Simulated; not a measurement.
Single point with r2SCAN, collinear spin. Cutoff 500 eV, PAW datasets, 3×3×3 (shifted by 0.5, 0.5, 0.5 steps) k mesh, fermi-dirac filling (width 0.0248 eV).

Computed maps in the lattice plane spanned by b (left to right, 9.93 Å, 26 points from zero) and c (bottom to top, 9.93 Å, 26 points from zero), 109° apart, at height 0.000 along a. The fields are smooth PAW ones with compensation charges, not the true ones near nuclei.

Valence density. Digits on a logarithmic scale: 0 up to 0.03 e/Å³, each further digit a factor of 1.6, 9 from 1.3 e/Å³ up:
```
99731000246888875210012599
97411111246788753212233579
53111122345666532234554455
11112357754443222356776432
00113699973221113578887531
00125999972100024687687520
00127999952100135786786420
12237999631110135788875311
34445775322111235677653222
66654322122224544555432235
88764211112369974333212357
88864200112699995211012578
08863100014999994100013688
88752101125999962110024688
87532123334799632111124678
65322345554454222212234566
32223567765321112235775444
11135788875310111369997322
00246876875310012599997210
00257867864200012799995210
01357888753111223799963110
12346776532223444577532111
55544554322356665432211113
99753322123578876421111147
99952100125788886420001379
99951000136880886310001599
```

ELF. Ten even steps from '0' (0.00) to '9' (0.88):
```
99800000279953998300000599
98100000159999985002420289
40000000016999851148883025
00000037611576301589998300
00000699960121004899899820
00003998970000027991089840
00007989930000048970199820
12106999600000048997998400
67511673000000016999985103
99961000000001211688741158
99995100000059971144200589
35997200000599992000003899
03996100001998991000016993
39983000002999950000027995
99850024411799500000015999
98511478861121000000001699
63015899996100000003761157
10048997998400000069996012
00289910798400000399897000
00489801997200000798993000
00289989984001210699960000
00038999851036751167300000
45203888411589996100000000
99820242005899999510000018
99950000038993599720000089
59940000169930399610000499
```

**Question.** The cell is KCa$_{15}$S$_{16}$. Which atoms lie within 0.2 Å of this plane, and where (fractions of b and c)?

**Answer.** K at (0.00, 0.00), Ca at (0.25, 0.75), Ca at (0.50, 0.50), Ca at (0.75, 0.25), S at (0.50, 0.00), S at (0.75, 0.75), S at (0.00, 0.50), S at (0.25, 0.25). The whole cell:
```yaml
crystal:
  lattice:
    - [-5.73134, 5.73134, 5.73134]
    - [5.73134, -5.73134, 5.73134]
    - [5.73134, 5.73134, -5.73134]
  atoms:
    - { symbol: K, position: [0.00000, 0.00000, 0.00000] }
    - { symbol: Ca, position: [0.00000, 0.25000, 0.75000] }
    - { symbol: Ca, position: [0.00000, 0.50000, 0.50000] }
    - { symbol: Ca, position: [0.00000, 0.75000, 0.25000] }
    - { symbol: Ca, position: [0.25000, 0.00000, 0.75000] }
    - { symbol: Ca, position: [0.25000, 0.25000, 0.50000] }
    - { symbol: Ca, position: [0.25000, 0.50000, 0.25000] }
    - { symbol: Ca, position: [0.25000, 0.75000, 0.00000] }
    - { symbol: Ca, position: [0.50000, 0.00000, 0.50000] }
    - { symbol: Ca, position: [0.50000, 0.25000, 0.25000] }
    - { symbol: Ca, position: [0.50000, 0.50000, 0.00000] }
    - { symbol: Ca, position: [0.50000, 0.75000, 0.75000] }
    - { symbol: Ca, position: [0.75000, 0.00000, 0.25000] }
    - { symbol: Ca, position: [0.75000, 0.25000, 0.00000] }
    - { symbol: Ca, position: [0.75000, 0.50000, 0.75000] }
    - { symbol: Ca, position: [0.75000, 0.75000, 0.50000] }
    - { symbol: S, position: [0.50000, 0.50000, 0.50000] }
    - { symbol: S, position: [0.50000, 0.75000, 0.25000] }
    - { symbol: S, position: [0.50000, 0.00000, 0.00000] }
    - { symbol: S, position: [0.50000, 0.25000, 0.75000] }
    - { symbol: S, position: [0.75000, 0.50000, 0.25000] }
    - { symbol: S, position: [0.75000, 0.75000, 0.00000] }
    - { symbol: S, position: [0.75000, 0.00000, 0.75000] }
    - { symbol: S, position: [0.75000, 0.25000, 0.50000] }
    - { symbol: S, position: [0.00000, 0.50000, 0.00000] }
    - { symbol: S, position: [0.00000, 0.75000, 0.75000] }
    - { symbol: S, position: [0.00000, 0.00000, 0.50000] }
    - { symbol: S, position: [0.00000, 0.25000, 0.25000] }
    - { symbol: S, position: [0.25000, 0.50000, 0.75000] }
    - { symbol: S, position: [0.25000, 0.75000, 0.50000] }
    - { symbol: S, position: [0.25000, 0.00000, 0.25000] }
    - { symbol: S, position: [0.25000, 0.25000, 0.00000] }
```

The state carries no moments; the state need not be the lowest.

Origin: a cell with a point defect, so it need not be a known compound.

The run behind this (32 atoms in its input) took 3.2 min of wall time on 4 threads (processor not recorded). The program was a development build.
